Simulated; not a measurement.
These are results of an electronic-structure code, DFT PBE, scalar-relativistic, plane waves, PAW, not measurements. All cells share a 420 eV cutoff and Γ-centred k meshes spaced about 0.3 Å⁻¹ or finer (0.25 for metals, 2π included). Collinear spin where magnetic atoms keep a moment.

These are static total energies at zero pressure.

Two forms of V3Se4F were relaxed alike.

1. (ferromagnetic moments up to 0.4 μB)

```cif
data_structure
_symmetry_space_group_name_H-M 'P4/mmm'
_symmetry_Int_Tables_number 123
_cell_length_a 3.0873
_cell_length_b 3.0873
_cell_length_c 12.7473
_cell_angle_alpha 90.000
_cell_angle_beta 90.000
_cell_angle_gamma 90.000
_cell_volume 121.50
loop_
_atom_site_label
_atom_site_type_symbol
_atom_site_symmetry_multiplicity
_atom_site_Wyckoff_symbol
_atom_site_fract_x
_atom_site_fract_y
_atom_site_fract_z
_atom_site_occupancy
V1 V 2 h 0.50000 0.50000 0.24777 1
V2 V 1 d 0.50000 0.50000 0.50000 1
Se1 Se 2 g 0.00000 0.00000 0.86031 1
Se2 Se 2 g 0.00000 0.00000 0.38010 1
F1 F 1 c 0.50000 0.50000 0.00000 1
```

2. (ferromagnetic moments up to 2.3 μB)

```cif
data_structure
_symmetry_space_group_name_H-M 'P-3m1'
_symmetry_Int_Tables_number 164
_cell_length_a 4.0218
_cell_length_b 4.0218
_cell_length_c 10.6693
_cell_angle_alpha 90.000
_cell_angle_beta 90.000
_cell_angle_gamma 120.000
_cell_volume 149.45
loop_
_atom_site_label
_atom_site_type_symbol
_atom_site_symmetry_multiplicity
_atom_site_Wyckoff_symbol
_atom_site_fract_x
_atom_site_fract_y
_atom_site_fract_z
_atom_site_occupancy
V1 V 1 b 0.00000 0.00000 0.50000 1
V2 V 2 c 0.00000 0.00000 0.20741 1
Se1 Se 2 d 0.33333 0.66667 0.85776 1
Se2 Se 2 d 0.33333 0.66667 0.37629 1
F1 F 1 a 0.00000 0.00000 0.00000 1
```

Task: Which is lower in energy, and by how much?

Result: Cell 2 is lower, by 210 meV/atom. Cell 1 has space group P4/mmm (No. 123), 15.2 Å³/atom and no gap on its mesh; cell 2 has space group P-3m1 (No. 164), 18.7 Å³/atom and no gap. Counting F or Se atoms around V (for each partner element, those within 1.25 times its shortest distance or 1.15 times the sum of covalent radii, where it is the nearest in units of that sum or under 1.3; a plus sign parts groups by distance over the sum of covalent radii; a slash parts the counts of unlike sites), cell 1 has V 8 and cell 2 has V 6/3+4. The lower one is the more open, so pressure narrows the difference. In cell 1, V on a site of symmetry 4mm has 4 Se at 2.58 Å, 4 Se at 2.76 Å, 5 V at 3.09–3.22 Å and 1 F at 3.16 Å; around Se on its first site lie 4 V at 2.58 Å, 4 F at 2.82 Å and 5 Se at 3.06–3.09 Å; F has 8 Se at 2.82 Å, 4 F at 3.09 Å and 2 V at 3.16 Å (long against covalent radii, as for large ions); 2 more sites not described. In cell 2, V on a site of symmetry -3m is surrounded by 6 Se at 2.67 Å and 2 V at 3.12 Å; around Se on its first site lie 3 V at 2.42 Å and 3 F at 2.77 Å; F is surrounded by 2 V at 2.21 Å and 6 Se at 2.77 Å; 2 more sites not described. Both come from trial cells of a structure search.

No Hubbard U is applied to the 3d shell of V. Another magnetic order may lie lower. Cells relaxed within their symmetry can be saddle points.

Of two of the runs behind this (PBE cell relaxation; inputs of 8 atoms), the shorter took 12 min of wall time and the longer 14 min, on one thread of Arm Neoverse V1. Launch command: `dft run input.yaml --threads 1 --pin off --max-ram 2560MiB --backend cpu --events-out ev --progress --plain --runs-dir out`. The hosts were shared, and the program was a development build.
